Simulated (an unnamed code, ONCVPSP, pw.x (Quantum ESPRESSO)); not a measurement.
**From atom to crystal: ONCV potential for strontium (Sr)**

```
Element                 : strontium
Generator               : ONCVPSP 4.0.1
Type                    : optimised norm-conserving Vanderbilt (ONCV)
Functional              : PBE
Relativity              : scalar-relativistic
Frozen core             : [Ar] 3d10
Valence charge          : 10
Reference configuration : 4s2 4p6 5s2
Partial waves           : 4s+5s: rc 2.40 bohr, ncon 5, nbas 9, qcut 3.9 1/bohr, 2 projectors; 4p: rc 2.20 bohr, ncon 3, nbas 6, qcut 6.2 1/bohr, 1 projector; d scattering state at 0.07 Ha: rc 1.95 bohr, ncon 3, nbas 6, qcut 4.7 1/bohr, local
Local potential         : the d channel
Core correction         : Teter function, fcfact 2.5, rcfact 1.7
```

In the d channel the program set the typed energies aside and used 0.050 Ha.

Crystal test: sc Sr in pw.x 7.5, no spin, 9³ k-points, Fermi–Dirac smearing 0.01 Ry, cutoffs 55/220 Ry. The reference is all-electron LAPW (unnamed code) with the same functional, mesh and smearing; V0 and B0 come from Birch–Murnaghan fits to the pressures at five volumes. Errors are pseudo minus all-electron; Δ is the rms difference of the E(V) curves that follow from these fits, minima aligned, over ±6 % about the mean V0. Mesh and smearing are coarse, so the numbers serve the comparison and aren't converged zero-temperature values; the lattice is a test structure that the element need not adopt.

| V (Å³/atom) | P all-electron (GPa) | P pseudo (GPa) |
| --- | --- | --- |
| 55.460 | 0.34 | 0.35 |
| 56.920 | 0.15 | 0.15 |
| 58.379 | -0.03 | -0.02 |
| 59.838 | -0.18 | -0.18 |
| 61.298 | -0.33 | -0.32 |

All-electron: a0 = 3.874 Å (V0 = 58.16 Å³/atom), B0 = 6.7 GPa.

Pseudopotential: mean pressure error (GPa): +0.00; a0 (Å): 3.875; a0 error (%): +0.02; B0 error (%): +0.3; Δ (meV/atom): 0.0.

Problem. At the middle volume, how do free energy and pressure move when the wave cutoff is lowered (ecutrho kept at four times it)?

Solution.

```tsv
cutoff (Ry)	shift of F (meV/atom)	shift of P (GPa)
25	+12.4	-0.06
33	+5.0	-0.01
44	+1.4	-0.02
```

The run at the middle volume (35 k-points, 8 iterations) took about 19 s on one core of a shared host (Intel(R) Xeon(R) Platinum 8488C, 96 threads, 372 GiB, load 84).
